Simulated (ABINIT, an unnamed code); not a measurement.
Given: the input of a run of ABINIT 10.8.3 (patched build) on PtS. Atoms were shifted at random by some hundredths of an Å from the given cell, which wasn't relaxed again for these runs. The cell comes from a database or a generator and needn't be the stable form of this composition.

Contents of run.abi:

```
pp_dirpath "./"
pseudos "Pt.GGA_PBE-JTH.xml, S.GGA_PBE-JTH.xml"

acell 3*1.0
rprim
     0.0000000000     5.0409392639     5.0409392639
     5.0409392639     0.0000000000     5.0409392639
     5.0409392639     5.0409392639     0.0000000000
ntypat 2
znucl 78 16
natom 2
typat 1 2
xred
     0.5045450000     0.4918210000     0.4999600000
     0.0045660000     0.0069610000     0.0002910000
chkprim 0
chksymtnons 0
tolsym 1.0e-6

ecut 20.0
pawecutdg 40.0
pawxcdev 0

kptopt 1
ngkpt 9 9 9
nshiftk 1
shiftk 0.0 0.0 0.0

ixc 11

nband 12
occopt 3
tsmear 0.00183747

nstep 100
tolvrs 1.0e-9

iomode 3
prtwf 0
prteig 0
prtebands 0
enunit 1
prtden 1
prtvha 1
prtvclmb 1
prtpot 1
```

Potentials or basis: JTH PAW PBE v2.0.

Command:

```console
$ abinit run.abi > log 2>&1
```

Problem. Translate it to the unnamed code. Potentials or basis there: unnamed-code PAW (earlier soft set), cutoff 420 eV.

Solution. As run (cutoffs and basis follow the program's own potentials, and thresholds, step limits or extra output files can differ):

The input input.yaml:

```yaml
crystal:
  lattice:
    - [0.0, 2.66755018, 2.66755018]
    - [2.66755018, 0.0, 2.66755018]
    - [2.66755018, 2.66755018, 0.0]
  atoms:
    - { symbol: Pt, position: [0.504545, 0.491821, 0.49996] }
    - { symbol: S, position: [0.004566, 0.006961, 0.000291] }
hamiltonian:
  xc: pbe
  pseudopotentials: { kind: paw, paw: { folder: soft_1 } }
kpoints:
  mp_grid: { grid: [9, 9, 9] }
scf:
  occupations: { method: fermi_dirac, width: 0.05 }
output:
  forces: true
  stress: true
  eigenvalues: true
```

Potentials or basis: unnamed-code PAW soft_1.

The run is started by

```console
$ dft run input.yaml --threads 1 --pin off --max-ram 3584MiB --backend cpu --events-out ev --progress --plain --runs-dir out
```

Both were run:

|  | ABINIT | unnamed code |
| --- | --- | --- |
| Pressure | -16.1 GPa | -16.0 GPa |
| Largest force | 0.092 eV/Å | 0.089 eV/Å |
| Energy over the undisturbed cell | 1.4 meV/atom | 1.4 meV/atom |

The unnamed code's pressure holds a Pulay term of +0.04 GPa for its cutoff of 420 eV, which the other run lacks.

The potentials hold 16 and 24 valence electrons a cell.

Where the unnamed code's input types no cutoff or centring, it takes its own default and a Γ-centred mesh.

The cell lies far from this level's equilibrium.

Pressure is positive in compression.

Wall times with 2 atoms in the input: PBE single point in the unnamed code, 19 s on one thread of Intel Xeon at 2.3 GHz. The hosts were shared with other jobs. The unnamed code was a development build.
